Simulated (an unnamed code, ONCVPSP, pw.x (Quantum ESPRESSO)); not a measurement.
# phosphorus (P): does the ONCV potential hold in the solid?

```
Element                 : P (Z = 15)
Generator               : ONCVPSP 4.0.1.1 (patched build)
Type                    : optimised norm-conserving Vanderbilt (ONCV)
Functional              : PBE
Relativity              : scalar-relativistic
Frozen core             : [Ne]
Valence charge          : 5
Reference configuration : 3s2 3p1 (charge +2)
Partial waves           : 3s: rc 1.30 bohr, ncon 3, nbas 6, qcut 5.1 1/bohr, 1 projector; 3p: rc 1.65 bohr, ncon 4, nbas 7, qcut 4.2 1/bohr, 1 projector; d scattering state at 0.25 Ha: rc 1.50 bohr, ncon 4, nbas 7, qcut 6.8 1/bohr, 1 projector
Local potential         : polynomial inside 1.05 bohr (lpopt 2, dvloc0 0 Ha)
Core correction         : Teter function, fcfact 3.5, rcfact 1.15
```

In the d channel the program set the typed energies aside and used 0.050 Ha.

Crystal test: sc P in pw.x 7.5, no spin, 13³ k-points, Fermi–Dirac smearing 0.01 Ry, cutoffs 55/220 Ry. The reference is all-electron LAPW (unnamed code) with the same functional, mesh and smearing; V0 and B0 come from Birch–Murnaghan fits to the pressures at five volumes. Errors are pseudo minus all-electron; Δ is the rms difference of the E(V) curves that follow from these fits, minima aligned, over ±6 % about the mean V0. Mesh and smearing are coarse, so the numbers serve the comparison and aren't converged zero-temperature values; the lattice is a test structure that the element need not adopt.

| V (Å³/atom) | P all-electron (GPa) | P pseudo (GPa) |
| --- | --- | --- |
| 13.890 | 7.01 | 6.31 |
| 14.255 | 3.42 | 2.74 |
| 14.621 | 0.27 | -0.35 |
| 14.987 | -2.41 | -2.97 |
| 15.352 | -4.62 | -5.12 |

All-electron: a0 = 2.447 Å (V0 = 14.66 Å³/atom), B0 = 113.3 GPa.

Pseudopotential: mean pressure error (GPa): -0.61; a0 (Å): 2.443; a0 error (%): -0.18; B0 error (%): +1.1; Δ (meV/atom): 2.0.

Problem. At the middle volume, how do free energy and pressure move when the wave cutoff is lowered (ecutrho kept at four times it)?

Solution.

| cutoff (Ry) | shift of F (meV/atom) | shift of P (GPa) |
| --- | --- | --- |
| 25 | +43.1 | -0.49 |
| 33 | +16.1 | -0.16 |
| 44 | +3.0 | -0.16 |

The run at the middle volume (84 k-points, 9 iterations) took about 10 s on one core of a shared host (Neoverse-N1, 64 threads, 124 GiB, load 60).
